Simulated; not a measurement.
4 guesses for Sc3GaN4 and where they end

Method: DFT PBE, scalar-relativistic, plane waves, PAW. All cells share a 420 eV cutoff and Γ-centred k meshes spaced at most about 0.3 Å⁻¹ (about 0.25 or finer for metals, 2π included). No spin polarisation in the final relaxations.

Each guess was relaxed in cell and atoms at zero pressure, within the symmetry of its start. Temperature and zero-point effects are left out. Coordination counts N atoms around Ga and Sc (those within 1.25 times the shortest such distance or 1.15 times the sum of covalent radii). For orderings, «n of Z unlike» gives the unlike atoms among the Z nearest shared sites at the start, averaged over those sites.

```
guess                                     made from  start group  V start (Å³/atom)  end group  V end (Å³/atom)  coordination at the end  gap on mesh (eV)  E over the lowest end (meV/atom)
    1    Sc/Ga on rock salt sites, 6.0 of 12 unlike        Pm-3m               14.4      Pm-3m             11.2               Sc 6, Ga 6                 0                                16
    2    Sc/Ga on rock salt sites, 5.0 of 12 unlike         Pmmm               14.4          ?                ?                        ?                 ?                                 ?
    3  Sc/Ga on zinc blende sites, 6.0 of 12 unlike        P-43m               14.4      P-43m             13.9               Sc 4, Ga 4              1.94                               131
    4    Sc/Ga on rock salt sites, 4.0 of 12 unlike       P4/mmm               14.4     P4/mmm             11.1               Sc 6, Ga 6              0.28                                 0
```

Guess 2 as it starts:

```xyz
8
Lattice="3.4391 0.0000 0.0000 0.0000 4.8636 0.0000 0.0000 0.0000 6.8782" Properties=species:S:1:pos:R:3 pbc="T T T"
Sc    0.0000    0.0000    0.0000
Sc    1.7196    2.4318    1.7196
Sc    1.7196    2.4318    5.1587
Ga    0.0000    0.0000    3.4391
N     0.0000    2.4318    0.0000
N     1.7196    0.0000    1.7196
N     0.0000    2.4318    3.4391
N     1.7196    0.0000    5.1587
```

Question: Fill in the missing row: what does this guess relax into, and where does it rank?

Answer: It ends in Sc and Ga ordered on rock salt sites, space group Pmmm (No. 47), with a = 3.155 Å, b = 4.500 Å, c = 6.259 Å, 11.1 Å³/atom and a gap of 0.54 eV; its coordination is Sc 6, Ga 6. It lies 2 meV/atom over the lowest end, within the noise of guess 4 and below guess 1. Counting N atoms around Ga and Sc, this end and the lowest (guess 4) both have Sc 6, Ga 6.

```yaml
crystal:
  lattice:
    - [3.15531, 0.00000, 0.00000]
    - [0.00000, 4.49951, 0.00000]
    - [0.00000, 0.00000, 6.25904]
  atoms:
    - { symbol: Sc, position: [0.00000, 0.00000, 0.00000] }
    - { symbol: Sc, position: [0.50000, 0.50000, 0.25450] }
    - { symbol: Sc, position: [0.50000, 0.50000, 0.74550] }
    - { symbol: Ga, position: [0.00000, 0.00000, 0.50000] }
    - { symbol: N, position: [0.00000, 0.50000, 0.00000] }
    - { symbol: N, position: [0.50000, 0.00000, 0.25586] }
    - { symbol: N, position: [0.00000, 0.50000, 0.50000] }
    - { symbol: N, position: [0.50000, 0.00000, 0.74414] }
```

The zero of energy is the elements' standard structures at the same level (N₂ as a molecule); no fitted shifts are applied.

Question: Is the lowest end bound against the elements?

Answer: Yes: its formation energy is −1.378 eV/atom. Whether it is stable depends on the other phases of the system, which aren't compared here.

Kohn–Sham gaps at this level usually fall short of measured ones. The zero gap of Pm-3m may come from the functional, which often closes small gaps, or the cell may be a true semimetal. With atoms moved at random, Pmmm came back. Other cells relaxed within their symmetry can be saddle points. A lower structure may well exist outside this small set. Some candidate types were left out of the draw beforehand, so a known form may be missing.

Timing: 4 of the runs behind this (PBE cell relaxation; inputs of 8 atoms) needed 16 to 70 s of wall time each, on one thread of Intel Xeon 6975P-C (Granite Rapids). Launch command: `dft run input.yaml --threads 1 --pin off --max-ram 2560MiB --backend cpu --events-out ev --progress --plain --runs-dir out`. The hosts were shared with other jobs. The program was a development build.
